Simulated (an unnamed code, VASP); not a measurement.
# One calculation of AlH3, two programs

File POSCAR:

```
AlH3
1.0
    5.3806200000      0.0000000000      0.0000000000
    0.0000000000      7.3555300000      0.0000000000
    0.0000000000      0.0000000000      5.7750900000
Al H
6 18
Direct
    0.0000000000      0.0000000000      0.5000000000
    0.5000000000      0.5000000000      0.0000000000
    0.7889081082      0.0864852528      0.0000000000
    0.2110918918      0.9135147472      0.0000000000
    0.2889081082      0.4135147472      0.5000000000
    0.7110918918      0.5864852528      0.5000000000
    0.0000000000      0.5000000000      0.5000000000
    0.5000000000      0.0000000000      0.0000000000
    0.7965607094      0.0861150574      0.2987747344
    0.2034392906      0.9138849426      0.2987747344
    0.2965607094      0.4138849426      0.2012252656
    0.7034392906      0.5861150574      0.2012252656
    0.2034392906      0.9138849426      0.7012252656
    0.7965607094      0.0861150574      0.7012252656
    0.7034392906      0.5861150574      0.7987747344
    0.2965607094      0.4138849426      0.7987747344
    0.1009115312      0.1393933664      0.0000000000
    0.8990884688      0.8606066336      0.0000000000
    0.6009115312      0.3606066336      0.5000000000
    0.3990884688      0.6393933664      0.5000000000
    0.6787442664      0.3024985239      0.0000000000
    0.3212557336      0.6975014761      0.0000000000
    0.1787442664      0.1975014761      0.5000000000
    0.8212557336      0.8024985239      0.5000000000
```

INCAR.step1

```
ALGO = Normal ; EDIFF = 1E-4
ENCUT = 520 ; GGA = PE
ISMEAR = -1 ; LASPH = True
LCHARG = False ; LREAL = Auto
LWAVE = True ; NBANDS = 36
NELM = 80 ; PREC = Accurate
SIGMA = 0.02
```

The input INCAR.step2:

```
ALGO = Normal ; EDIFF = 1E-8
ENCUT = 520 ; ISIF = 2
ISMEAR = -1 ; ISTART = 1
LASPH = True ; LCHARG = False
LEFG = True ; LMIXTAU = True
LREAL = Auto ; LWAVE = False
METAGGA = R2SCAN ; NBANDS = 36
NELM = 80 ; PREC = Accurate
SIGMA = 0.02
```

File KPOINTS:

```
k-points
0
Gamma
  5 4 4
```

Input for the unnamed code:

```yaml
crystal:
  lattice:
    - [5.38062, 0.0, 0.0]
    - [0.0, 7.35553, 0.0]
    - [0.0, 0.0, 5.77509]
  atoms:
    - { symbol: Al, position: [0.0, 0.0, 0.5] }
    - { symbol: Al, position: [0.5, 0.5, 0.0] }
    - { symbol: Al, position: [0.7889081082, 0.0864852528, 0.0] }
    - { symbol: Al, position: [0.2110918918, 0.9135147472, 0.0] }
    - { symbol: Al, position: [0.2889081082, 0.4135147472, 0.5] }
    - { symbol: Al, position: [0.7110918918, 0.5864852528, 0.5] }
    - { symbol: H, position: [0.0, 0.5, 0.5] }
    - { symbol: H, position: [0.5, 0.0, 0.0] }
    - { symbol: H, position: [0.7965607094, 0.0861150574, 0.2987747344] }
    - { symbol: H, position: [0.2034392906, 0.9138849426, 0.2987747344] }
    - { symbol: H, position: [0.2965607094, 0.4138849426, 0.2012252656] }
    - { symbol: H, position: [0.7034392906, 0.5861150574, 0.2012252656] }
    - { symbol: H, position: [0.2034392906, 0.9138849426, 0.7012252656] }
    - { symbol: H, position: [0.7965607094, 0.0861150574, 0.7012252656] }
    - { symbol: H, position: [0.7034392906, 0.5861150574, 0.7987747344] }
    - { symbol: H, position: [0.2965607094, 0.4138849426, 0.7987747344] }
    - { symbol: H, position: [0.1009115312, 0.1393933664, 0.0] }
    - { symbol: H, position: [0.8990884688, 0.8606066336, 0.0] }
    - { symbol: H, position: [0.6009115312, 0.3606066336, 0.5] }
    - { symbol: H, position: [0.3990884688, 0.6393933664, 0.5] }
    - { symbol: H, position: [0.6787442664, 0.3024985239, 0.0] }
    - { symbol: H, position: [0.3212557336, 0.6975014761, 0.0] }
    - { symbol: H, position: [0.1787442664, 0.1975014761, 0.5] }
    - { symbol: H, position: [0.8212557336, 0.8024985239, 0.5] }
kpoints:
  mp_grid: { grid: [5, 4, 4] }
scf:
  occupations: { method: fermi_dirac, width: 0.02 }
hamiltonian:
  xc: r2scan
  pseudopotentials: { kind: paw }
output:
  forces: true
  stress: true
  populations: true
  efg:
    quadrupole_moments_barn: { Al: 0.1466, H: 0.00285783 }
    contact_densities: true
```

Alike in both runs: task electric field gradients; functional r2SCAN; k mesh 5 × 4 × 4; occupations fermi-dirac, width 0.02 eV; no spin polarisation.

```csv
,VASP,unnamed code
version,VASP 6.6.1,unnamed code
potentials or method,"VASP PAW PBE potentials, release 64 (Al, H)","plane-wave PAW, scalar-relativistic"
plane-wave cutoff (eV),520,500
valence electrons in the cell,36,36
```

|  | VASP | unnamed code | unnamed code less VASP |
| --- | --- | --- | --- |
| gap on the k mesh at the Fermi level (eV) | 3.90 | 3.90 | +0.001 |
| pressure (GPa) | -1.1 | -0.7 | +0.35 |
| largest component of the traceless stress (GPa) | 0.17 | 0.15 | -0.025 |
| rms of the force components (eV/Å) | 0.045 | 0.043 | -0.0023 |
| Vzz of the field gradient on the site that differs most (V/Å²) | -8.5 | -7.9 | +0.58 |

Atom by atom the forces differ by 0.003 eV/Å (rms over components).

Caveats: the PAW data sets were made with another functional, which shifts forces and pressure a little (VASP); an odd mesh through Γ misses points on the zone boundary, where band edges often lie. r2SCAN opens gaps a little over a GGA but as a rule still falls short of measured ones.

Cost of the runs:

- unnamed code: 55 s of wall time on 1 thread (processor not recorded), started by `dft run input.yaml --threads 1 --pin off --max-ram 2560MiB --backend cpu --events-out ev --progress --plain --runs-dir out`.

Each time is that of a single run on a shared host, so it is rough. A run may also have computed things that aren't shown. The unnamed code was a development build.
